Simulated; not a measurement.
**Calculated ¹⁹⁷Au nuclear quadrupole resonance for Au at a changed volume**

Cell: an entry of the Crystallography Open Database (COD), relaxed with PBE at fixed cell and then changed (volume scaled by 0.96, ions relaxed).

```yaml
crystal:
  lattice:
    - [2.86081, 0.00000, 0.00000]
    - [-1.43040, 2.47753, 0.00000]
    - [0.00000, 0.00000, 4.81405]
  atoms:
    - { symbol: Au, position: [0.33333, 0.66667, 0.75000] }
    - { symbol: Au, position: [0.66667, 0.33333, 0.25000] }
```

Atoms are numbered from 1 in the order listed; like atoms form one site, named after its first atom.

Computed with an electronic-structure code: DFT, PBE, plane waves and PAW, scalar-relativistic, 420 eV cutoff, Γ-centred 18×18×10 k-points, Fermi–Dirac smearing 0.05 eV.

¹⁹⁷Au: I = 3/2, Q = 547.0 mb (year-2017 value). Static lattice, zero field.

(1) Predict the zero-field ¹⁹⁷Au lines of each site.

## Answers

(1) For I = 3/2 there is one line, ν = (|C_Q|/2)(1 + η²/3)^½.

```
site  atoms  V_zz (10²¹ V/m²)  C_Q (MHz)     η  line frequencies (MHz)
  Au   1, 2              1.53       20.3  0.00                    10.1
```

An axis of threefold or higher order runs through Au, so V_zz lies along it and η is zero.

With no gap above 0.1 eV, as in a metal, the gradients can converge slowly in k. Spin–orbit coupling is left out, which by the program's warning shifts gradients at and beside heavy atoms such as Au by some per cent, and by up to a factor of two. At this changed cell the PBE pressure is 9 GPa.

Timing: the run behind this (2 atoms in its input) took 12 s of wall time on one thread of Arm Neoverse V1, with a peak memory of 0.47 GiB. Command: `dft run input.yaml --threads 1 --pin off --max-ram 3072MiB --backend cpu --events-out ev --progress --plain --runs-dir out`. The host was shared, and the program was a development build.
